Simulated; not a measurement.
## Structure search for InGa₃Se₂

These are results of DFT PBE, scalar-relativistic, plane waves, PAW, not measurements. Settings: cutoff 420 eV, Γ-centred meshes spaced at most about 0.3 Å⁻¹, and about 0.25 Å⁻¹ or finer for metals (2π included), Gaussian smearing. No spin polarisation.

Formation energies are uncorrected and refer to the elements' standard structures at the same level.

All energies are static (0 K, no zero-point motion). The comparison covers the computed candidates alone. The k mesh leaves some 4 meV/atom of noise in the energy of each metallic cell. The reference form of Se is held partly by dispersion forces, which this level lacks.

Invented guesses were relaxed alike, and ends that match in structure were merged. ΔE counts from the first row. Coordination counts Se atoms around Ga and In (those within 1.25 times the shortest such distance or 1.15 times the sum of covalent radii; a plus sign parts nearer from farther groups; the shortest distance is added where it is long for a bond; a slash parts the counts of unlike sites). The ends were matched against large subsets of the Crystallography Open Database and the Materials Project, so a missing match doesn't prove that a structure is unreported.

| # | reached from | type and space group | atoms | Å³/atom | coordination | ΔE (meV/atom) | gap on mesh (eV) | in databases |
| --- | --- | --- | --- | --- | --- | --- | --- | --- |
| 1 | LuB2Ru3 type (P6/mmm) | P6/mmm (No. 191) | 6 | 24.6 | In 6 from 3.6 Å, Ga 4 | 0 | 0.00 | no match |
| 2 | random cell | P4mm (No. 99) | 6 | 29.6 | In 4, Ga 1/4+4 from 4.2 Å | 8 | 0.00 | no match |
| 3 | random cell | I4/mmm (No. 139) | 6 | 28.1 | In 4, Ga 4/8 from 3.8 Å | 76 | 0.00 | no match |
| 4 | random cell | P6/mmm (No. 191) | 6 | 35.4 | In 2, Ga 2/6 from 3.7 Å | 176 | 0.00 | no match |

The lowest: Space group P6/mmm (No. 191), hexagonal, a = 6.199 Å, c = 4.436 Å. Around In lie 6 Se at 3.58 Å and 12 Ga at 3.81 Å; Ga is surrounded by 4 Se at 2.85 Å, 4 Ga at 3.10 Å and 4 In at 3.81 Å; around Se lie 6 Ga at 2.85 Å, 3 In at 3.58 Å and 3 Se at 3.58 Å. Its energy over the elements is −0.04 eV/atom. It lies below the elements, which doesn't yet make it stable against other compounds or structures. An observed structure of this formula, if there is one, may be missing.

```cif
data_structure
_symmetry_space_group_name_H-M 'P 1'
_symmetry_Int_Tables_number 1
_cell_length_a 6.1986
_cell_length_b 6.1986
_cell_length_c 4.4360
_cell_angle_alpha 90.000
_cell_angle_beta 90.000
_cell_angle_gamma 120.000
_cell_volume 147.61
loop_
_atom_site_label
_atom_site_type_symbol
_atom_site_fract_x
_atom_site_fract_y
_atom_site_fract_z
_atom_site_occupancy
In1 In 0.00000 0.00000 0.00000 1
Ga1 Ga 0.50000 0.00000 0.50000 1
Ga2 Ga 0.50000 0.50000 0.50000 1
Ga3 Ga 0.00000 0.50000 0.50000 1
Se1 Se 0.33333 0.66667 0.00000 1
Se2 Se 0.66667 0.33333 0.00000 1
```

The second: Space group P4mm (No. 99), tetragonal, a = 4.928 Å, c = 7.321 Å. In is surrounded by 1 Ga at 2.66 Å and 4 Se at 2.76 Å; around Ga on a site of symmetry 4mm lie 4 Ga at 2.65 Å and 1 In at 2.66 Å; Ga on a site of symmetry 2mm has 1 Se at 2.45 Å and 2 Ga at 2.65 Å; around Se lie 1 Ga at 2.45 Å and 2 In at 2.76 Å. Counting Se atoms around Ga and In, the first has In 6 from 3.6 Å, Ga 4 and the second has In 4, Ga 1/4+4 from 4.2 Å. Cells relaxed within their symmetry can be saddle points.

```
CELL_PARAMETERS angstrom
4.92844 0.00000 0.00000
0.00000 4.92844 0.00000
0.00000 0.00000 7.32134
ATOMIC_POSITIONS crystal
In 0.00000 0.00000 0.10514
Ga 0.00000 0.00000 0.46847
Ga 0.50000 0.00000 0.60148
Ga 0.00000 0.50000 0.60148
Se 0.50000 0.00000 0.93599
Se 0.00000 0.50000 0.93599
```

Some candidate types were left out of the draw beforehand, so a known form may be missing.
